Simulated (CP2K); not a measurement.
A run of CP2K 2026.2 is set up as follows.

File tias_scf.inp:

```
&GLOBAL
  PROJECT tias_scf
  RUN_TYPE ENERGY_FORCE
  PRINT_LEVEL LOW
&END GLOBAL
&FORCE_EVAL
  METHOD QS
  STRESS_TENSOR ANALYTICAL
  &DFT
    BASIS_SET_FILE_NAME BASIS_MOLOPT_UZH
    POTENTIAL_FILE_NAME POTENTIAL_UZH
    &MGRID
      CUTOFF 450
      REL_CUTOFF 60
      NGRIDS 5
    &END MGRID
    &QS
      METHOD GPW
      EPS_DEFAULT 1.0E-10
    &END QS
    &KPOINTS
      SCHEME MONKHORST-PACK 8 8 8
      GAMMA_CENTERED T
      SYMMETRY T
      SYMMETRY_BACKEND SPGLIB
    &END KPOINTS
    &SCF
      SCF_GUESS ATOMIC
      EPS_SCF 1.0E-6
      MAX_SCF 100
      ADDED_MOS 13
      CHOLESKY OFF
      EPS_EIGVAL 1.0E-7
      &DIAGONALIZATION ON
        ALGORITHM STANDARD
      &END DIAGONALIZATION
      &MIXING ON
        METHOD BROYDEN_MIXING
        ALPHA 0.4
        BETA 1.5
        NBUFFER 8
      &END MIXING
      &SMEAR ON
        METHOD FERMI_DIRAC
        ELECTRONIC_TEMPERATURE [K] 580.226
      &END SMEAR
    &END SCF
    &XC
      &XC_FUNCTIONAL PBE
      &END XC_FUNCTIONAL
    &END XC
    &PRINT
      &KPOINTS ON
      &END KPOINTS
      &MULLIKEN ON
      &END MULLIKEN
      &MO ON
        ENERGIES T
        OCCUPATION_NUMBERS T
        &EACH
          QS_SCF 0
        &END EACH
        ADD_LAST NUMERIC
      &END MO
      &LOWDIN ON
      &END LOWDIN
      &HIRSHFELD ON
        SHAPE_FUNCTION DENSITY
      &END HIRSHFELD
    &END PRINT
  &END DFT
  &SUBSYS
    &CELL
      A 4.0751553749 0.0000000000 0.0000000000
      B 2.0375776875 3.5291880791 0.0000000000
      C 2.0375776875 1.1763960264 3.3273504304
      PERIODIC XYZ
    &END CELL
    &COORD
      SCALED
      Ti  -0.0026200000 0.0046750000 -0.0005250000
      As  0.7564440000 0.7536900000 0.7312430000
    &END COORD
    &KIND Ti
      BASIS_SET TZVP-MOLOPT-PBE-GTH-q12
      POTENTIAL GTH-PBE-q12
    &END KIND
    &KIND As
      BASIS_SET TZVP-MOLOPT-PBE-GTH-q5
      POTENTIAL GTH-PBE-q5
    &END KIND
    &PRINT
      &ATOMIC_COORDINATES ON
      &END ATOMIC_COORDINATES
      &CELL ON
      &END CELL
    &END PRINT
  &END SUBSYS
  &PRINT
    &FORCES ON
    &END FORCES
    &STRESS_TENSOR ON
    &END STRESS_TENSOR
  &END PRINT
&END FORCE_EVAL
```

Potentials or basis: POTENTIAL_UZH Ti GTH-PBE-q12, As GTH-PBE-q5; TZVP-MOLOPT-PBE-GTH basis.

Run with:

```console
$ OMP_NUM_THREADS=1 cp2k.psmp -i tias_scf.inp -o tias_scf.out
```

**Question.** What does it give for the band gap on the k mesh?

**Answer.** None (metal or under the smearing width).

**Question.** Predict the largest force.

**Answer.** 0.589 eV/Å.

**Question.** What does it give for the Hirshfeld charges?

**Answer.** Ti +0.18; As -0.18 e.

**Question.** Predict the pressure.

**Answer.** 0.8 GPa.

Stress tensor (GPa, compression positive):
```
-1.30 -0.06 -0.05
-0.06  0.12 -0.59
-0.05 -0.59  3.63
```

Caveat: the basis of atomic orbitals isn't converged, which shifts pressures, moduli and gaps.

Run time: the PBE single point behind this (2 atoms in its input) needed 57 s of wall time on one thread of Arm Neoverse V2. The host was shared with other jobs.
